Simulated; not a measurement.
Method: DFT PBE, scalar-relativistic, plane waves, PAW. Settings: cutoff 420 eV, Γ-centred meshes spaced at most about 0.3 Å⁻¹, and about 0.25 Å⁻¹ or finer for metals (2π included), Gaussian smearing. No spin polarisation.

Each guess is relaxed in cell and atoms at zero pressure, on a coarse mesh first where it starts far from rest and then on a converged one. The steps can't lower the symmetry of the start, but it can rise. Energies are static (0 K, no zero-point motion).

Two unrelaxed guesses for Ge4P:

A.

```yaml
crystal:
  lattice:
    - [-2.92252, 2.92252, 2.92252]
    - [2.92252, -2.92252, 2.92252]
    - [2.92252, 2.92252, -2.92252]
  atoms:
    - { symbol: Ge, position: [0.46231, 0.46231, 0.46231] }
    - { symbol: Ge, position: [0.00000, 0.00000, 0.53769] }
    - { symbol: Ge, position: [0.00000, 0.53769, 0.00000] }
    - { symbol: Ge, position: [0.53769, 0.00000, 0.00000] }
    - { symbol: P, position: [0.00000, 0.00000, 0.00000] }
```

B.

```yaml
crystal:
  lattice:
    - [1.52539, 0.88069, 12.01022]
    - [-1.52539, 0.88069, 12.01022]
    - [0.00000, -1.76137, 12.01022]
  atoms:
    - { symbol: Ge, position: [0.60312, 0.60312, 0.60312] }
    - { symbol: Ge, position: [0.20084, 0.20084, 0.20084] }
    - { symbol: Ge, position: [0.79916, 0.79916, 0.79916] }
    - { symbol: Ge, position: [0.39688, 0.39688, 0.39688] }
    - { symbol: P, position: [0.00000, 0.00000, 0.00000] }
```

Question: Do they relax into the same structure? If not, which is lower?

Answer: No. B ends lower, by 298 meV/atom. A: I-43m at 20.0 Å³/atom → Im-3m at 21.4 Å³/atom; B: R-3m at 19.4 Å³/atom → R-3m at 19.3 Å³/atom. Counting Ge atoms around P (those within 1.25 times the shortest such distance or 1.15 times the sum of covalent radii), the end of A has P 8 and the end of B has P 6. The end of B holds Ge–Ge nets (shortest 2.57 Å); in the end of A the shortest Ge–Ge distance is 2.99 Å. End of A. Conventional cell: a = 5.978 Å. Ge has 2 P at 2.59 Å and 6 Ge at 2.99 Å; around P lie 8 Ge at 2.59 Å. End of B. Conventional cell: a = 3.745 Å, c = 23.857 Å. Around Ge on its first site lie 3 P at 2.60 Å and 3 Ge at 2.84 Å; Ge on its second site is surrounded by 3 Ge at 2.57 Å and 3 Ge at 2.84 Å; around P lie 6 Ge at 2.60 Å.

Ends held by symmetry can be saddle points. Even the lowest of the cells shown lies +0.17 eV/atom against the elements. Some candidate types were left out of the draw beforehand, so a known form may be missing.
